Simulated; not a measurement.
ThI₃ in the ReO3-type structure

Method: PBE, scalar-relativistic; no spin polarisation; PAW, 420 eV, 6×6×6 k-mesh, Gaussian smearing of 0.05 eV; PAW files: the program's generated set soft_2.

```
Th I
1.0
     6.17738    0.00000    0.00000
     0.00000    6.17738    0.00000
     0.00000    0.00000    6.17738
Th I
1 3
Cartesian
  0.0000 0.0000 0.0000
  3.0887 0.0000 0.0000
  0.0000 0.0000 3.0887
  0.0000 3.0887 0.0000
```

This is a trial structure; measured cells of the compound in the Crystallography Open Database are in space group Cccm. The ideal cubic cell shuts out tilts of the octahedra, which such structures often take.

Cell and atoms are those of this level's equilibrium.

The cell has space group Pm-3m (read at 0.01 Å). In it the stress is 0.00, 0.00, 0.00, 0.00, 0.00, 0.00 GPa and the largest force component 0.000 eV/Å. Each change below starts from this cell, without further relaxation. Stress is in GPa, positive in compression, in the order xx, yy, zz, yz, xz, xy; energies are counted from the cell above and are free energies with the smearing's entropy, which match forces and stress in a metal.

Question: One atom was moved along a Cartesian axis, and these forces appeared. Which atom, and about how far?
```tsv
atom	Fx (eV/Å)	Fy	Fz
Th1	0.000	0.000	0.045
I2	0.000	0.000	-0.146
I3	0.000	0.000	0.111
I4	0.000	0.000	-0.009
```

Answer: Atom 2 (I) is moved by 0.20 Å along z; the energy changes by 14.6 meV per cell.

Question: What stress follows from an engineering strain of 3 % in xy, atoms carried along?

Answer: 0.00, 0.00, 0.00, 0.00, 0.00, -0.11 GPa; the energy changes by 2.5 meV per cell.
The change of the stress over the strain gives a clamped-atom stiffness of about 3.7 GPa for this component.
In a harmonic crystal the energy would rise by V(½Cε² − σ₀ε), with σ₀ the stress of the unstrained cell, = 2.5 meV, which matches.

Question: What stress follows from an engineering strain of 3 % in zz, atoms carried along?

Answer: -0.16, -0.16, -1.63, 0.00, 0.00, 0.00 GPa; the energy changes by 38.1 meV per cell.
The change of the stress over the strain gives a clamped-atom stiffness of about 54 GPa for this component, a secant value that lies under the elastic constant in tension and over it in compression, by several per cent for each per cent of strain.
In a harmonic crystal the energy would rise by V(½Cε² − σ₀ε), with σ₀ the stress of the unstrained cell, = 35.9 meV, close to the run's value; the rest has the sign of the anharmonic part, which a secant stiffness overstates.

Question: All atoms and the cell are disturbed at random:
```
CELL_PARAMETERS angstrom
6.07741 0.02339 0.04820
0.02339 6.22927 0.00143
0.04820 0.00143 6.10190
ATOMIC_POSITIONS crystal
Th 0.97568 0.00142 0.97556
I 0.51009 0.99353 0.01853
I 0.97750 0.01427 0.50298
I 0.03672 0.49078 0.00292
```
Give the energy change, the stress and the forces.

Answer: 360.3 meV per cell; stress 2.76, -0.44, 1.99, -0.04, -0.27, 0.12 GPa.
| atom | Fx (eV/Å) | Fy | Fz |
| --- | --- | --- | --- |
| Th1 | 1.857 | -0.262 | 1.337 |
| I2 | -1.777 | -0.037 | -0.028 |
| I3 | 0.075 | -0.064 | -1.252 |
| I4 | -0.155 | 0.363 | -0.057 |

Question: All atoms and the cell are disturbed at random:
```xyz
4
Lattice="6.1675 0.0161 0.0311 0.0161 6.1992 0.0016 0.0311 0.0016 6.0673" Properties=species:S:1:pos:R:3 pbc="T T T"
Th    0.1760   -0.0392    0.0665
I     2.9838   -0.2794   -0.1910
I     0.0107    0.0802    3.0921
I    -0.0631    3.3468    0.0825
```
Give the energy change, the stress and the forces.

Answer: 603.0 meV per cell; stress 2.79, 2.46, 1.24, -0.08, -0.31, 0.00 GPa.
| atom | Fx (eV/Å) | Fy | Fz |
| --- | --- | --- | --- |
| Th1 | -1.831 | 2.004 | -0.036 |
| I2 | 1.924 | 0.172 | 0.074 |
| I3 | -0.017 | 0.090 | -0.051 |
| I4 | -0.075 | -2.266 | 0.014 |

1 move too small to change the energy by 0.15 meV is left out.

Scalar-relativistic only: spin–orbit splittings of the heavy atoms' levels are missing. The cell is a metal with an odd number of electrons, and spin polarisation wasn't tried. The program warned that the potential is rough where the density is thin (voids or gaps), so long spacings are poorly fixed.

Cost: 6 timed runs behind this (PBE single point; inputs of 4 atoms) needed 9.7 to 43 s of wall time each (median 30 s), on 2 threads of Arm Neoverse V2. Launch command: `dft run input.yaml --threads 2 --pin off --max-ram 3072MiB --backend cpu --events-out ev --progress --plain --runs-dir out`. The hosts were shared, and the program was a development build.
